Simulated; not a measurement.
Density of states of a TiMnCuPd cell (elements on a fcc lattice, relaxed), per eV and atom, broadened by Gaussian smearing of width 0.1 eV and averaged over bins of 0.4 eV, from 8 eV under the Fermi level at most up to where the solved bands end.

All numbers below come from DFT PBE, scalar-relativistic, plane waves, PAW.

Cutoff 420 eV; k points 4×5×5 on the computed 20-atom cell (Γ-centred); Gaussian smearing, width 0.10 eV; collinear spin from starting moments 0 0.2 0.32 0.28 0.59 -3.68 -3.35 -3.06 3.35 -3.83 0 0 0 0 0 0 0 0 0 0 μB.

```yaml
crystal:
  lattice:
    - [-5.87593, 3.89512, 1.90564]
    - [5.86268, 3.88889, -1.93294]
    - [-1.91065, -3.86822, -5.62672]
  atoms:
    - { symbol: Ti, position: [0.19724, 0.38943, 0.59650] }
    - { symbol: Ti, position: [0.27040, 0.76803, 0.49833] }
    - { symbol: Ti, position: [0.98919, 0.99092, 0.98817] }
    - { symbol: Ti, position: [0.74427, 0.24363, 0.50600] }
    - { symbol: Ti, position: [0.79322, 0.59752, 0.40922] }
    - { symbol: Mn, position: [0.05419, 0.36214, 0.91816] }
    - { symbol: Mn, position: [0.64383, 0.54664, 0.69709] }
    - { symbol: Mn, position: [0.70170, 0.89222, 0.59837] }
    - { symbol: Mn, position: [0.83818, 0.95046, 0.30225] }
    - { symbol: Mn, position: [0.44949, 0.14534, 0.09164] }
    - { symbol: Cu, position: [0.10616, 0.69690, 0.79485] }
    - { symbol: Cu, position: [0.55396, 0.85002, 0.89743] }
    - { symbol: Cu, position: [0.29985, 0.10722, 0.39285] }
    - { symbol: Cu, position: [0.34507, 0.44071, 0.30190] }
    - { symbol: Cu, position: [0.90492, 0.29675, 0.20431] }
    - { symbol: Pd, position: [0.14259, 0.04362, 0.69130] }
    - { symbol: Pd, position: [0.60761, 0.19936, 0.80122] }
    - { symbol: Pd, position: [0.40824, 0.81284, 0.20030] }
    - { symbol: Pd, position: [0.49740, 0.50238, 0.00601] }
    - { symbol: Pd, position: [0.95654, 0.66602, 0.10987] }
```

```csv
E − E_F (eV),total,Cu 3d,Pd 4d,Mn 3d,Ti 3d
-7.75,0.019,0.000,0.000,0.000,0.000
-7.35,0.055,0.000,0.000,0.000,0.000
-6.95,0.085,0.000,0.001,0.000,0.001
-6.55,0.114,0.001,0.003,0.001,0.001
-6.15,0.133,0.002,0.007,0.002,0.003
-5.75,0.209,0.005,0.024,0.005,0.007
-5.35,0.350,0.017,0.106,0.017,0.018
-4.95,0.895,0.081,0.477,0.069,0.056
-4.55,1.358,0.185,0.787,0.120,0.077
-4.15,1.601,0.384,0.814,0.159,0.094
-3.75,1.725,0.724,0.594,0.178,0.110
-3.35,2.114,1.138,0.556,0.205,0.112
-2.95,2.542,1.479,0.594,0.247,0.108
-2.55,2.122,1.032,0.559,0.316,0.094
-2.15,1.629,0.480,0.443,0.476,0.102
-1.75,1.415,0.240,0.327,0.602,0.114
-1.35,1.072,0.119,0.224,0.443,0.144
-0.95,0.889,0.068,0.131,0.307,0.224
-0.55,0.890,0.055,0.086,0.253,0.316
-0.15,0.875,0.044,0.068,0.246,0.345
0.25,0.942,0.038,0.068,0.296,0.403
0.65,1.017,0.031,0.072,0.344,0.444
```

The columns after the total are the largest Löwdin projections on the valence shells of the potentials, so they needn't add up, and the weight of a shell that a potential lacks goes to other orbitals. The cell has no gap on the mesh.

The k mesh is coarse.

Cost: 2 runs of about 50 core-minutes in all (earlier runs that led there not counted), on Intel Xeon Platinum 8488C (Sapphire Rapids) (shared hosts).